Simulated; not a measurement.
# ThPd2Ge2 (ThCr2Si2 type): other levels of theory at one geometry

An exercise on one series of results from a longer session: the logs are not shown, and one member is left open.

Method: DFT at several levels, plane waves, PAW.

1 further run of the same task is left out (it didn't finish).

## The starting structure

It takes space group I4/mmm (No. 139, tetragonal). The conventional cell has a = 4.336 Å, b = 4.336 Å, c = 10.229 Å, α = 90.00°, β = 90.00°, γ = 90.00°. Th (site symmetry 4/mmm) has 8 Ge at 3.31 Å and 8 Pd at 3.35 Å as nearest neighbours. Pd (site symmetry -4m2) has 4 Ge at 2.54 Å as nearest neighbours. Around Ge (site symmetry 4mm) lie 1 Ge at 2.47 Å and 4 Pd at 2.54 Å.

Coordinates:

```cif
data_structure
_symmetry_space_group_name_H-M 'I4/mmm'
_symmetry_Int_Tables_number 139
_cell_length_a 4.3365
_cell_length_b 4.3365
_cell_length_c 10.2292
_cell_angle_alpha 90.000
_cell_angle_beta 90.000
_cell_angle_gamma 90.000
_cell_volume 192.36
loop_
_atom_site_label
_atom_site_type_symbol
_atom_site_symmetry_multiplicity
_atom_site_Wyckoff_symbol
_atom_site_fract_x
_atom_site_fract_y
_atom_site_fract_z
_atom_site_occupancy
Th1 Th 2 a 0.00000 0.00000 0.00000 1
Pd1 Pd 4 d 0.00000 0.50000 0.25000 1
Ge1 Ge 4 e 0.00000 0.00000 0.37903 1
```

This cell comes from an earlier session at PBE: 19.236 Å³/atom at -0.02 GPa, on a 10×10×10 mesh, metallic.

Levels to run: PBE+SOC; r²SCAN; PBEsol; LDA; HSE06. Hardware: 4 threads of Arm Neoverse V1, shared host.

The first run:

Input file input.yaml:

```yaml
crystal:
  lattice:
    - [-2.1682483381, 2.1682483381, 5.1145782405]
    - [2.1682483381, -2.1682483381, 5.1145782405]
    - [2.1682483381, 2.1682483381, -5.1145782405]
  atoms:
    - { symbol: Th, position: [0.0, 0.0, 0.0] }
    - { symbol: Pd, position: [0.75, 0.25, 0.5] }
    - { symbol: Pd, position: [0.25, 0.75, 0.5] }
    - { symbol: Ge, position: [0.3790279547, 0.3790279547, 0.0] }
    - { symbol: Ge, position: [0.6209720453, 0.6209720453, 0.0] }
basis:
  ecutwfc: 420
  ecutrho_ratio: 4
kpoints:
  mp_grid: { grid: [10, 10, 10] }
hamiltonian:
  xc: pbe
scf:
  occupations: { method: gaussian, width: 0.05 }
output:
  forces: true
  stress: true
  eigenvalues: true
  populations: true
  hubbard: { sites: [{ species: Th, l: f }] }
  dos: { projected: true, de: 0.02 }
  write_density: true
  write_potential: true
  elf: true
  volumetric_format: npy
magnetization:
  noncollinear: true
  spin_orbit: true
```

On the command line:

```
$ dft run input.yaml --threads 4 --pin off --max-ram 8192MiB --backend cpu --events-out ev --progress --plain --runs-dir out
```

Steps of the session up to this table: PBE+SOC; r²SCAN; PBEsol; LDA; HSE06.

One table of the session follows, with a row left open; its other results are not shown here.

```
  level  pressure (GPa)
    PBE             0.0
    LDA               ?
 PBEsol            -5.4
PBE+SOC            -0.1
 r²SCAN            -2.2
  HSE06            -3.1
```

Estimate the missing values for LDA.

The run gave: pressure (GPa): -8.6. In the column «pressure (GPa)» it is the lowest.

The pressure runs from -8.6 GPa (LDA) to 0.0 GPa (PBE); a negative pressure means that level wants a smaller cell, a positive one a larger cell. Total energies of different levels have different zeros and can't be compared.

Limits of these values: Warnings in the runs' records: stress scf threshold loose, filled band counts differ across k points, stress exchange threshold loose.

Wall time of the runs with 5 atoms in the input: PBEsol single point, 9.1 s; LDA single point, 9.4 s; r2SCAN single point, 21 s; PBE single point, 44 s; PBE single point with spin-orbit coupling, 1.8 min; HSE06 single point, 6.5 min. They ran on 4 threads of Arm Neoverse V1. This isn't a like-for-like benchmark. The machines were shared, and the program was a development build.
